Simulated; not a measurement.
Level of theory: DFT PBE, scalar-relativistic, plane waves, PAW. All cells share a 420 eV cutoff and Γ-centred k meshes spaced about 0.3 Å⁻¹ or finer (0.25 for metals, 2π included). No spin polarisation.

Relaxed forms of Si₅N:

Cell 1.

```cif
data_structure
_symmetry_space_group_name_H-M 'P1'
_symmetry_Int_Tables_number 1
_cell_length_a 5.7669
_cell_length_b 5.9311
_cell_length_c 6.2601
_cell_angle_alpha 69.695
_cell_angle_beta 82.123
_cell_angle_gamma 86.192
_cell_volume 198.88
loop_
_atom_site_label
_atom_site_type_symbol
_atom_site_symmetry_multiplicity
_atom_site_Wyckoff_symbol
_atom_site_fract_x
_atom_site_fract_y
_atom_site_fract_z
_atom_site_occupancy
Si1 Si 1 a 0.89608 0.92793 0.99909 1
Si2 Si 1 a 0.39398 0.91379 0.01639 1
Si3 Si 1 a 0.94528 0.30375 0.37330 1
Si4 Si 1 a 0.35312 0.24589 0.39941 1
Si5 Si 1 a 0.45992 0.31220 0.00886 1
Si6 Si 1 a 0.87963 0.33279 0.98733 1
Si7 Si 1 a 0.68501 0.98955 0.56120 1
Si8 Si 1 a 0.20028 0.59391 0.78561 1
Si9 Si 1 a 0.79416 0.69030 0.38792 1
Si10 Si 1 a 0.38933 0.63591 0.40505 1
N1 N 1 a 0.66698 0.87393 0.86184 1
N2 N 1 a 0.16956 0.84672 0.88065 1
```

Cell 2.

```cif
data_structure
_symmetry_space_group_name_H-M 'Cm'
_symmetry_Int_Tables_number 8
_cell_length_a 7.2474
_cell_length_b 6.1946
_cell_length_c 4.4774
_cell_angle_alpha 90.000
_cell_angle_beta 94.138
_cell_angle_gamma 90.000
_cell_volume 200.49
loop_
_atom_site_label
_atom_site_type_symbol
_atom_site_symmetry_multiplicity
_atom_site_Wyckoff_symbol
_atom_site_fract_x
_atom_site_fract_y
_atom_site_fract_z
_atom_site_occupancy
Si1 Si 4 b 0.71158 0.25875 0.07004 1
Si2 Si 4 b 0.47279 0.31085 0.39485 1
Si3 Si 2 a 0.50858 0.00000 0.75002 1
N1 N 2 a 0.28361 0.00000 0.89655 1
```

Task: Order them by Kohn–Sham gap, widest first, and say which is lowest in energy.

Result: Gaps on the mesh: 0.59 eV for cell 1, none for cell 2. Lowest in energy is cell 1; cell 2 lies 134 meV/atom higher. The lowest form also has the widest gap. Counting Si atoms around N (those within 1.25 times the shortest such distance or 1.15 times the sum of covalent radii): cell 1 (P1, 16.6 Å³/atom) has N 3 and Si–Si bonds in all directions (shortest 2.34 Å); cell 2 (Cm, 16.7 Å³/atom) has N 3 and Si–Si bonds in all directions (shortest 2.34 Å).

Gaps are read on each cell's k mesh and can be smaller between its points; Kohn–Sham gaps at this level usually fall short of measured ones, and a small gap can close altogether. Trial moments fell under 0.15 μB along the way in Cm; another start might hold them. With atoms moved at random, cell 1 came back. Cell 2 had no clear such test and can be a saddle point. Some structure types and database cells were kept out of the candidates from the start, so a known form may be missing.

Wall-clock times, where recorded: PBE single point (2 runs, 6 atoms), 6.7 to 7.3 s each on one thread; PBE cell relaxation (2 runs, 6 to 12 atoms), 66 to 69 s each on one thread; PBE phonon run, 10 min on 3 threads. They ran on AMD EPYC 9R45 (Zen 5). Launch command of the longest: `dft run input.yaml --threads 3 --pin off --max-ram 7680MiB --backend cpu --events-out ev --progress --plain --runs-dir out`. The times give a sense of scale, and aren't a controlled comparison. The hosts were shared, so the times are rough. The program was a development build.
